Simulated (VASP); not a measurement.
**From an unnamed-code input to VASP: CdO (strained wurtzite)**

Unnamed-code input

```yaml
crystal:
  lattice:
    - [3.741321392, 0.0, 0.0]
    - [-1.870660696, 3.2400793692, 0.0]
    - [0.0, 0.0, 5.775860792]
  atoms:
    - { symbol: Cd, position: [0.3333333333, 0.6666666667, -0.0084054203] }
    - { symbol: Cd, position: [0.6666666667, 0.3333333333, 0.4915945797] }
    - { symbol: O, position: [0.3333333333, 0.6666666667, 0.3834054203] }
    - { symbol: O, position: [0.6666666667, 0.3333333333, 0.8834054203] }
kpoints:
  mp_grid: { grid: [12, 12, 4] }
  band_path:
    path:
      - [0.0, 0.0, 0.0]
      - [0.5, 0.0, 0.0]
      - [0.3333333333, 0.3333333333, 0.0]
      - [0.0, 0.0, 0.5]
      - [0.5, 0.0, 0.5]
      - [0.3333333333, 0.3333333333, 0.5]
      - [0.0, 0.0, -0.024251]
    npoints: 1
hamiltonian:
  xc: pbe
scf:
  occupations: { method: fermi_dirac, width: 0.02 }
  n_extra_bands: 5
output:
  forces: true
  stress: true
  eigenvalues: true
```

Problem. Write VASP inputs for this cell and level of theory.

Solution. 

INCAR

```
LREAL = .FALSE.
IBRION = -1
NELM = 120
EDIFF = 1E-7
SIGMA = 0.02
ISMEAR = -1
LASPH = .TRUE.
ENCUT = 520
LWAVE = .FALSE.
LELF = .TRUE.
NBANDS = 26
NSW = 0
GGA = PE
PREC = Accurate
ISIF = 2
LCHARG = .TRUE.
```

KPOINTS

```
KPOINTS created by Atomic Simulation Environment
0
Gamma
12 12 4
0 0 0
```

KPOINTS_OPT

```
special points
7
Reciprocal
0.0000000000 0.0000000000 0.0000000000 1
0.5000000000 0.0000000000 0.0000000000 1
0.3333333333 0.3333333333 0.0000000000 1
0.0000000000 0.0000000000 0.5000000000 1
0.5000000000 0.0000000000 0.5000000000 1
0.3333333333 0.3333333333 0.5000000000 1
0.0000000000 0.0000000000 -0.0242510000 1
```

POSCAR

```
Cd O
 1.0000000000000000
     3.7413213920033730    0.0000000000000000    0.0000000000000000
    -1.8706606960016865    3.2400793691970788    0.0000000000000000
     0.0000000000000000    0.0000000000000000    5.7758607919999996
 Cd  O
   2   2
Cartesian
  0.0000000000000001  2.1600529127980530 -0.0485485375730754
  1.8706606960016869  1.0800264563990265  2.8393818584269250
  0.0000000000000001  2.1600529127980530  2.2144963345730750
  1.8706606960016869  1.0800264563990265  5.1024267305730753
```

VASP ran with the recommended PBE PAW datasets (36 valence electrons in the cell). Other inputs would serve too.

Datasets and cutoffs are each program's own. VASP's cell holds 36 valence electrons and the unnamed code's 52. The unnamed code's stress includes a Pulay correction; VASP's doesn't.

Cost: the PBE single point behind this (4 atoms in its input) took 1.8 min of wall time on one MPI rank of Intel Xeon Platinum 8488C. Command: `mpirun -np 1 vasp_std`. The host was shared, so the time is rough.
